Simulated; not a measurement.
input.yaml

```yaml
crystal:
  lattice:
    - [3.7640418302, 0.0, 0.0]
    - [-1.8820209151, 3.2597558458, 0.0]
    - [0.0, 0.0, 6.1466803087]
  atoms:
    - { symbol: Na, position: [0.3333333333, 0.6666666667, 0.25] }
    - { symbol: Na, position: [0.6666666667, 0.3333333333, 0.75] }
hamiltonian:
  xc: r2scan
  pseudopotentials:
    kind: paw
    paw:
      Na: "pseudopotentials/Na.paw"
basis:
  ecutwfc: 500
  fft_grid_basis: typed
kpoints:
  mp_grid: { grid: [16, 16, 9], shift: [0, 0, 0] }
magnetization:
  spin_polarized: false
scf:
  occupations: { method: fermi_dirac, width: 0.1 }
```

and its output:

```
Engine: dft, x86_64-unknown-linux-gnu
Pseudopotentials: kind: paw
Pseudopotential: Na, paw, valence charge 9, recommended cutoff 500 eV (meta_gga) 
Functional definition: r2SCAN
  parameter k0 = 0.174
  parameter k1 = 0.065
  parameter a1 = 4.9479
  exchange = r2scan_x(k0 = k0, k1 = k1, a1 = a1)
  correlation = r2scan_c
Crystal: 2 atoms, lattice volume = 75.419 Å³
Basis set: ecut = 500 eV, 1919 PW (Γ), exchange–correlation on 120×120×180 points (64 copies of the dense FFT grid, shifted against one another)
Bands: 13, of which v1, the nominal top of the filled ones, is band 9 counted from 1 (8 counted from 0)
Symmetry: 24 space group operations
Space group: P63/mmc (ITA 194), of the structure as read, at distance tolerance 4.2e-5 Å
k-points: 150 of 2304
Non-local potential: Na, projectors of the file, l = 0: 3, l = 1: 2, l = 2: 1
PAW form: soft (Blöchl's): semilocal exchange-correlation on the pseudo side does not see the compensation charge
PAW frozen core: Na, regenerated for the run's functional (the file was generated under x = pbe(κ = 0.804, μ = 0.2195149727645171), c = pbe(β = 0.06672455060314922))
PAW one-centre angular grid: Na, 302 points (default); XC on 339 of its mesh's 2595 points in the sphere
Initial density: superposition of atomic densities (neutral atoms: chi_scale 0, normalization atom), corrected by the library's trained network
Initial wavefunctions: pseudopotential atomic-orbital guess
Functional: x = r2scan, c = r2scan; τ floored in thin density (d = 2e-4 eV/Å³)
SCF iter   1: F=—  HF=-2977.253566 eV  |F-HF|=—  |Δ(HF+E_count)|=         —  Δρ=7.15e-3  dr2=1.72e-2  dr2_τ=2.36e-4  ethr=1.77e-3  ⟨swp⟩=4.0  Hψ=9674  notcnv=0
SCF iter   2: F=—  HF=-2977.243906 eV  |F-HF|=—  |Δ(HF+E_count)|=   9.66e-3  Δρ=2.38e-3  dr2=2.25e-3  dr2_τ=6.11e-4  ethr=9.55e-5  ⟨swp⟩=2.0  Hψ=5063  notcnv=0
SCF iter   3: F=—  HF=-2977.244336 eV  |F-HF|=—  |Δ(HF+E_count)|=   4.30e-4  Δρ=6.27e-4  dr2=1.93e-4  dr2_τ=3.60e-5  ethr=1.25e-5  ⟨swp⟩=2.0  Hψ=3306  notcnv=0
SCF iter   4: F=—  HF=-2977.244606 eV  |F-HF|=—  |Δ(HF+E_count)|=   2.70e-4  Δρ=8.48e-5  dr2=8.32e-6  dr2_τ=4.02e-7  ethr=1.07e-6  ⟨swp⟩=2.1  Hψ=2421  notcnv=0
SCF iter   5: F=—  HF=-2977.244607 eV  |F-HF|=—  |Δ(HF+E_count)|=   1.24e-6  Δρ=2.47e-5  dr2=9.21e-7  dr2_τ=3.31e-8  ethr=4.62e-8  ⟨swp⟩=1.8  Hψ=2218  notcnv=0
SCF iter   6: F=-2977.244607 eV  HF=-2977.244607 eV  |F-HF|=2.79e-8  |Δ(HF+E_count)|=   3.66e-7  Δρ=5.62e-6  dr2=1.95e-8  dr2_τ=1.82e-9  ethr=5.56e-10  ⟨swp⟩=1.0  Hψ=4686  notcnv=0
SCF 1 converged in 6 iterations: F = -2977.244607 eV  dr2 = 1.95e-8
SCF converged after 6 iterations
Free energy (F): -2977.244607 eV
Harris-Foulkes:  -2977.244607 eV  (|F-HF|=2.79e-8)
Internal energy: -2977.214986 eV  (E = F + TS)
E sigma→0 (E₀):  -2977.229796 eV
Entropy (-TS):   -0.029621 eV (-14.811 meV/atom)
Fermi energy:    1.696080 eV
--- Per-component energies (eV) ---
  E_band       = -505.637275
  E_kinetic    = 240.230916
  E_local      = -2901.422056  (includes V_loc(G=0)·N_el)
  E_nonlocal   = 231.796287
  E_hartree    = 1063.740541
  E_xc         = -71.444928
  E_vxc        = -107.527121  (∫ρ·V_xc dr)
  E_paw        = -535.503299  (= ΣΔE_a)
  E_vpaw       = -105.889220  (= ΣTr[D̂ρ^β])
  E_aug_tail   = -0.000002  (compensation charges beyond the density's cutoff)
  E_vtau       = 9.691833  (kinetic-family band-sum trace: ∫τ·v_τ [+ j·A + Jᵃ·Aᵃ] dr)
  E_ewald      = -1004.559910
  E_core_change = -0.052535  (= ΣΔE_core)
  E_smearing   = -0.029621  (= −TS)
  E_closure    = 0.000000  (closes the sum)
  Σ components = -2977.244607   (vs F -2977.244607, Δ=0.00e0)
```

Command:

```sh
dft run input.yaml --threads 1 --pin off --max-ram 3584MiB --backend cpu --events-out ev --progress --plain --runs-dir out
```

On 1 thread of Intel(R) Xeon(R) Platinum 8259CL CPU @ 2.50GHz (Skylake/Cascade Lake) (shared host) this took about 17 s of wall time and 17 s of CPU time.
